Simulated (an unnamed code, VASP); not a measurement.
# Cross-check of O (O/Ni(110)) between VASP and the unnamed code, part 2 of 2

Aim: how closely do two programs agree when they are given the same cell, functional and k mesh? The cell is taken from a series of runs on this material, whose earlier steps may have relaxed, scaled, displaced or heated it; both programs get it as it stands.

VASP 6.6.1 and the unnamed code.

So far: Starting point; the unnamed code: single point, PBE.

## 3. VASP: single point, PBE

Level of this step: PBE, spin-polarised from a ferromagnetic start; plane waves and PAW (O) (VASP).

The same cell, functional, mesh and smearing now go to VASP, with its own data sets.

Lines of VASP's logs that name or quote its potential files are left out.

File INCAR:

```
SYSTEM = O
PREC = Accurate
ENCUT = 520
EDIFF = 1E-06
NELM = 200
ISMEAR = -1
SIGMA = 0.1
LREAL = .FALSE.
ALGO = Normal
GGA = PE
NBANDS = 11
ISPIN = 2
MAGMOM = 2
LORBIT = 11
LWAVE = .FALSE.
LCHARG = .FALSE.
ISIF = 2
LDIPOL = .TRUE.
IDIPOL = 3
DIPOL = 0.5 0.5 0.621
LVHAR = .TRUE.
LASPH = .TRUE.
GGA_COMPAT = .FALSE.
NELMDL = -8
KPAR = 2
```

File POSCAR:

```
O
1.0
    7.0400000000      0.0000000000      0.0000000000
    0.0000000000      4.9780317396      0.0000000000
    0.0000000000      0.0000000000     23.3614697668
O
1
Direct
    0.2500000000      0.2500000000      0.6213599602
```

File KPOINTS:

```
Automatic mesh
0
Gamma
5 6 1
0 0 0
```

The projector-augmented-wave data sets are O (PBE family, release 64).

The run is started by

```console
> mpirun -np 2 vasp_std
```

Numbers of over 12 decimals in the logs are rounded to 6 here.

Output:

```text
[banner, memory and clock lines left out]
running    2 mpi-ranks, on    1 nodes
 distrk:  each k-point on    1 cores,    2 groups
 distr:  one band on    1 cores,    1 groups

 POSCAR found type information on POSCAR O
 POSCAR found :  1 types and       1 ions
 LDA part: xc-table for (Slater+PW92), standard interpolation
 POSCAR, INCAR and KPOINTS ok, starting setup
 FFT: planning ... GRIDC
 FFT: planning ... GRID_SOFT
 FFT: planning ... GRID
 WAVECAR not read
 entering main loop
       N       E                     dE             d eps       ncg     rms          rms(c)
DAV:   1     0.464036603932E+02    0.46404E+02   -0.13755E+03   672   0.280E+02
DAV:   2     0.347867545070E+01   -0.42925E+02   -0.40585E+02   952   0.578E+01
DAV:   3    -0.158020174266E+01   -0.50589E+01   -0.46134E+01   625   0.274E+01
DAV:   4    -0.169707761976E+01   -0.11688E+00   -0.10839E+00   633   0.427E+00
DAV:   5    -0.169882787594E+01   -0.17503E-02   -0.17420E-02   610   0.488E-01
DAV:   6    -0.169887514510E+01   -0.47269E-04   -0.47261E-04   649   0.859E-02
DAV:   7    -0.169887623739E+01   -0.10923E-05   -0.10914E-05   599   0.132E-02
DAV:   8    -0.169887627560E+01   -0.38210E-07   -0.38292E-07   499   0.278E-03    0.889E-01
DAV:   9    -0.169390729245E+01    0.49690E-02   -0.29459E-02   583   0.105E+00    0.348E-01
DAV:  10    -0.172012538896E+01   -0.26218E-01   -0.69698E-03   594   0.526E-01    0.370E-01
DAV:  11    -0.172115703910E+01   -0.10317E-02   -0.75297E-04   609   0.120E-01    0.612E-01
DAV:  12    -0.171588273232E+01    0.52743E-02   -0.73787E-03   576   0.247E-01    0.875E-02
DAV:  13    -0.172037856318E+01   -0.44958E-02   -0.33472E-04   559   0.168E-01    0.919E-02
DAV:  14    -0.172025808955E+01    0.12047E-03   -0.50002E-05   592   0.620E-02    0.318E-02
[...]
DAV:  18    -0.172056158090E+01   -0.95773E-05   -0.52975E-07   594   0.538E-03    0.103E-03
DAV:  19    -0.172057944946E+01   -0.17869E-04   -0.37003E-07   581   0.194E-03    0.594E-04
DAV:  20    -0.172058829946E+01   -0.88500E-05   -0.12219E-07   570   0.214E-03    0.664E-04
DAV:  21    -0.172059332086E+01   -0.50214E-05   -0.48391E-08   548   0.119E-03    0.371E-04
DAV:  22    -0.172059895933E+01   -0.56385E-05   -0.55829E-08   531   0.107E-03    0.110E-04
DAV:  23    -0.172060181044E+01   -0.28511E-05   -0.31307E-08   578   0.102E-03    0.129E-04
DAV:  24    -0.172060312935E+01   -0.13189E-05   -0.20822E-08   568   0.545E-04    0.123E-04
DAV:  25    -0.172060353877E+01   -0.40942E-06   -0.79401E-09   565   0.520E-04
   1 F= -.17206035E+01 E0= -.16255122E+01  d E =-.190183E+00  mag=     2.0000
```

From OUTCAR (step 3):

```text
ion  position               nearest neighbor table
   1  0.250  0.250  0.621-

  LATTYP: Found a simple orthorhombic cell.
 ALAT       =     4.9780317396
 B/A-ratio  =     1.4142135624
 C/A-ratio  =     4.6929129802

 Subroutine GETGRP returns: Found  8 space group operations
 (whereof  1 operations were pure point group operations)

The static configuration has the point symmetry C_1 .
 The point group associated with its full space group is D_2h.

 Found     12 irreducible k-points:

   k-points           NKPTS =     12   k-points in BZ     NKDIM =     12   number of bands    NBANDS=     11

   dimension x,y,z NGX =    54 NGY =   40 NGZ =  180
   dimension x,y,z NGXF=   108 NGYF=   80 NGZF=  360

   ENCUT  =  520.0 eV  38.22 Ry    6.18 a.u.  13.09  9.26 43.44*2*pi/ulx,y,z

   NELECT =       6.0000    total number of electrons

 k-points in reciprocal lattice and weights: Automatic mesh
   0.00000000  0.00000000  0.00000000       0.033
   0.20000000  0.00000000  0.00000000       0.067
   0.40000000  0.00000000  0.00000000       0.067
   0.00000000  0.16666667  0.00000000       0.067
   0.20000000  0.16666667  0.00000000       0.133
   0.40000000  0.16666667  0.00000000       0.133
   0.00000000  0.33333333  0.00000000       0.067
   0.20000000  0.33333333  0.00000000       0.133
   0.40000000  0.33333333  0.00000000       0.133
   0.00000000  0.50000000  0.00000000       0.033
   0.20000000  0.50000000  0.00000000       0.067
   0.40000000  0.50000000  0.00000000       0.067

 dipolmoment           0.000000      0.000000      0.000001 electrons x Angstroem

 average (electrostatic) potential at core
       1 -82.9948

 E-fermi :  -7.1658

 spin component 1
 k-point     1 :       0.0000    0.0000    0.0000
  band No.  band energies     occupation
      1     -25.1296      1.00000
      2     -10.1309      1.00000
      3     -10.1305      1.00000
      4     -10.1176      1.00000
      5      -0.7335      0.00000
      6       0.1563      0.00000
      7       0.1751      0.00000
      8       0.8687      0.00000
      9       0.9566      0.00000
    ...

 k-point     2 :       0.2000    0.0000    0.0000
  band No.  band energies     occupation
      1     -25.1296      1.00000
      2     -10.1309      1.00000
      3     -10.1308      1.00000
      4     -10.1176      1.00000
      5      -0.6147      0.00000
      6       0.2748      0.00000
      7       0.2963      0.00000
      8       0.9848      0.00000
      9       1.0760      0.00000
    ...

 k-point     3 :       0.4000    0.0000    0.0000
  band No.  band energies     occupation
      1     -25.1296      1.00000
      2     -10.1313      1.00000
      3     -10.1308      1.00000
      4     -10.1176      1.00000
      5      -0.2898      0.00000
      6       0.4854      0.00000
      7       0.6240      0.00000
      8       0.6670      0.00000
      9       1.2046      0.00000
    ...

 k-point     4 :       0.0000    0.1667    0.0000
  band No.  band energies     occupation
      1     -25.1293      1.00000
      2     -10.1300      1.00000
      3     -10.1296      1.00000
      4     -10.1261      1.00000
      5      -0.5561      0.00000
      6       0.3226      0.00000
      7       0.3441      0.00000
      8       1.0342      0.00000
      9       1.1264      0.00000
    ...

 k-point     5 :       0.2000    0.1667    0.0000
  band No.  band energies     occupation
      1     -25.1293      1.00000
      2     -10.1299      1.00000
      3     -10.1299      1.00000
      4     -10.1260      1.00000
      5      -0.4374      0.00000
      6       0.4411      0.00000
      7       0.4653      0.00000
      8       1.1502      0.00000
      9       1.2461      0.00000
    ...

 k-point     6 :       0.4000    0.1667    0.0000
  band No.  band energies     occupation
      1     -25.1294      1.00000
      2     -10.1304      1.00000
      3     -10.1299      1.00000
      4     -10.1260      1.00000
      5      -0.1110      0.00000
      6       0.6505      0.00000
      7       0.7897      0.00000
      8       0.8352      0.00000
      9       1.3698      0.00000
    ...

  Total       -0.0248588     -0.0420983     -0.0239516     -0.0000000      0.0000000      0.0000000
  in kB       -0.0486474     -0.0823843     -0.0468721     -0.0000000      0.0000000      0.0000000
  external PRESSURE =      -0.0593013 kB  Pullay stress =       0.0000000 kB

  energy-cutoff  :      520.00
  volume of cell :      818.71
      direct lattice vectors                 reciprocal lattice vectors
     7.040000000  0.000000000  0.000000000     0.142045455  0.000000000  0.000000000
     0.000000000  4.978031740  0.000000000     0.000000000  0.200882608  0.000000000
     0.000000000  0.000000000 23.361469767     0.000000000  0.000000000  0.042805526

 POSITION                                       TOTAL-FORCE (eV/Angst)
 -----------------------------------------------------------------------------------
      1.76000      1.24451     14.51588         0.000000      0.000000      0.000000
 -----------------------------------------------------------------------------------
    total drift:                                0.000000      0.000000     -0.000042

  FREE ENERGIE OF THE ION-ELECTRON SYSTEM (eV)
  ---------------------------------------------------
  free  energy   TOTEN  =        -1.7206035388 eV

  energy  without entropy=       -1.5304207940  energy(sigma->0) =       -1.62551217

 vacuum level on the upper side and lower side of the slab         0.092         0.092

 total charge
# of ion       s       p       d       tot
------------------------------------------
    1        1.626   2.923   0.000   4.549

 magnetization (x)
# of ion       s       p       d       tot
------------------------------------------
    1        0.014   1.534   0.000   1.549

[... 6 further parts left out ...]
```

## 4. Comparison

Known differences besides the potentials themselves: VASP starts from the moments at which the unnamed code ended; the cutoff is 420 eV in the unnamed code and 520 eV in VASP; site moments are counted in spheres of each program's own size. Total energies have different zeros and are not compared.

The two programs side by side:

| quantity | unnamed code | VASP | difference |
| --- | --- | --- | --- |
| total moment (μB) | 2.00 | 2.00 | 0.00 |
| moment on O1 (μB) | 2.00 | 1.55 | +0.45 |
| work function, lower of the two faces (eV) | 7.00 | 7.26 | -0.25 |
| work function, higher of the two faces (eV) | 7.00 | 7.26 | -0.25 |

Where the cell holds vacuum, a pressure given here is an average over it and none of the material.

## 5. Outcome

```yaml
difference_in_work_function_lower_of_the_two_faces_single_point_pbe: -0.25 eV
```

In words: The difference in work function, lower of the two faces is -0.25 eV (single point, PBE). How closely two codes agree says nothing of how well the functional describes the real material.

[Lines on the potential files, build, host, timing and source positions are cut from VASP's logs without a mark.]

[Logs are printed without paths, hosts, clocks, repeated set-up lines and the standing remarks that a program may print on its own settings, such as how far it seeks lower states.]

[Hosts, paths, dates, database ids (printed as entryN), source tags and the programs' standing remarks are cut or masked in the printed files.]

[VASP runs that did not converge can be left out without a line of their own.]
